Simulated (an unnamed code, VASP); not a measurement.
# H in VASP and in the unnamed code

```
H
1.0
     6.41507    0.00000    0.00000
     0.00000    6.41507    0.00000
     0.00000    0.00000    6.41507
H
16
Cartesian
  1.2477 1.8705 3.7811
  1.7797 1.5389 3.3873
  2.0935 4.7933 4.6428
  1.4493 4.5209 4.3860
  4.2964 6.1277 4.4093
  4.2844 5.9872 3.6793
  2.1485 3.9316 1.1334
  1.8732 3.4577 0.6348
  2.8477 0.4718 0.5316
  2.4862 0.3079 -0.0950
  5.7248 3.8391 3.0513
  6.2418 3.9063 2.5209
  5.9352 0.9634 1.8570
  5.5979 0.4323 1.4659
  4.6833 2.3859 5.4671
  5.0343 2.0569 4.9034
```

Alike in both runs: functional r2SCAN; dispersion D3(BJ); k mesh 1 × 1 × 1; occupations fermi-dirac, width 0.02 eV; no spin polarisation.

The unnamed code relaxed the structure, and its values are those at the end. VASP's run is a single point on that final structure, the one shown.

|  | VASP | unnamed code |
| --- | --- | --- |
| version | VASP 6.6.1 | unnamed code |
| potentials or method | VASP PAW PBE potentials, release 64 (H) | scalar-relativistic, plane waves, PAW |
| plane-wave cutoff (eV) | 520 | 500 |
| valence electrons in the cell | 16 | 16 |

The unnamed code gave:

```
rms of the force components (eV/Å) : 0.055
dispersion energy (meV/atom)       : -6.7
```

Task: Estimate VASP's values.

Result: rms of the force components (eV/Å): 0.052; dispersion energy (meV/atom): -6.7.

The unnamed code warned: «dispersion_damping_borrowed».

Caveats: the PAW data sets were made with another functional, which shifts forces and pressure a little (VASP). r2SCAN opens gaps a little over a GGA but as a rule still falls short of measured ones.

How long it took:

|  | VASP | unnamed code |
| --- | --- | --- |
| wall time | not given | 17 s |
| run on | 1 core | 1 thread |
| processor | Intel Xeon Platinum 8259CL (Skylake/Cascade Lake) | Intel Xeon 6975P-C (Granite Rapids) |
| launch command | `mpirun -np 1 vasp_gam > vasp.out` | `dft run input.yaml --threads 1 --pin off --max-ram 3072MiB --backend cpu --events-out ev --progress --plain --runs-dir out` |

Each run was timed once on a shared host, so it is rough. The unnamed code's time covers its whole relaxation, of 5 steps. The unnamed code was a development build.
